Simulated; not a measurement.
Crystal: As, diamond type, 2 atoms in the cell.

These are results of a development build, r²SCAN, all-electron LAPW, point nucleus, not measurements.

k-mesh 10×10×10 Γ-centred; Fermi–Dirac smearing of 0.1 eV; no spin polarisation.

The fit to the energies gives V₀ = 27.827 Å³/atom (a₀ = 6.061 Å), B₀ = 49.9 GPa, B₀′ = 3.56.

Q: What pressure does the program print at V = 28.830 Å³/atom, and how far above the lowest computed point (V = 27.974 Å³/atom) does the energy lie?

A: -1.66 GPa and 5.22 meV/atom. All points:

```tsv
V (Å³/atom)	a (Å)	E − E(min) (meV/atom)	P (GPa)
26.261	5.9448	14.88	3.21
27.117	6.0087	2.81	1.35
27.974	6.0713	0.00	-0.26
28.830	6.1326	5.22	-1.66
29.687	6.1927	17.43	-2.88
```

This cubic structure is a model: it isn't the usual form of the substance at ambient conditions, and such phases are metastable or hypothetical.
